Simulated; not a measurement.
The calculation used DFT PBE, scalar-relativistic, plane waves, PAW, and for the lanthanide a 4f-in-core norm-conserving potential. All cells share a 630 eV cutoff and Γ-centred k meshes spaced at most about 0.3 Å⁻¹ (about 0.25 or finer for metals, 2π included). No spin polarisation in the final relaxations.

These are static total energies at zero pressure.

Compare these two cells of DyBi, each relaxed at this level.

A.

```
Dy Bi
1.0
     3.51244    0.00000    0.00000
    -1.75622    3.04186    0.00000
     0.00000    0.00000    6.29878
Dy Bi
1 1
Direct
  0.00000 0.00000 0.00000
  0.00000 0.00000 0.50000
```

B.

```
Dy Bi
1.0
     0.00000    3.16026    3.16026
     3.16026    0.00000    3.16026
     3.16026    3.16026    0.00000
Dy Bi
1 1
Direct
  0.50000 0.50000 0.50000
  0.00000 0.00000 0.00000
```

Question: Which form is favoured at zero pressure, and by what margin per atom?

Answer: B is lower, by 0.94 eV/atom. A has space group P6/mmm (No. 191), 33.6 Å³/atom and no gap on its mesh; B has the rock salt type, space group Fm-3m (No. 225), 31.6 Å³/atom and no gap. Counting all near atoms (those within 1.25 times the shortest distance at each site; a plus sign parts nearer from farther groups), A has Dy 2+6, Bi 2+6 and B has Dy 6, Bi 6. The denser one is the lower, and pressure would at first widen the difference. Both come from invented guesses.

These runs have no spin–orbit coupling, which can matter for Bi. Cells relaxed within their symmetry can be saddle points.

The lanthanide is trivalent by construction, without f bands, f moments or other valences.

Cost: of two of the runs behind this (PBE cell relaxation; inputs of 2 atoms), the shorter needed 63 s of wall time and the longer 85 s, on one thread of Intel Xeon at 2.7 GHz. Launch command: `dft run input.yaml --threads 1 --pin off --max-ram 2560MiB --backend cpu --events-out ev --progress --plain --runs-dir out`. The hosts were shared with other jobs. The program was a development build.
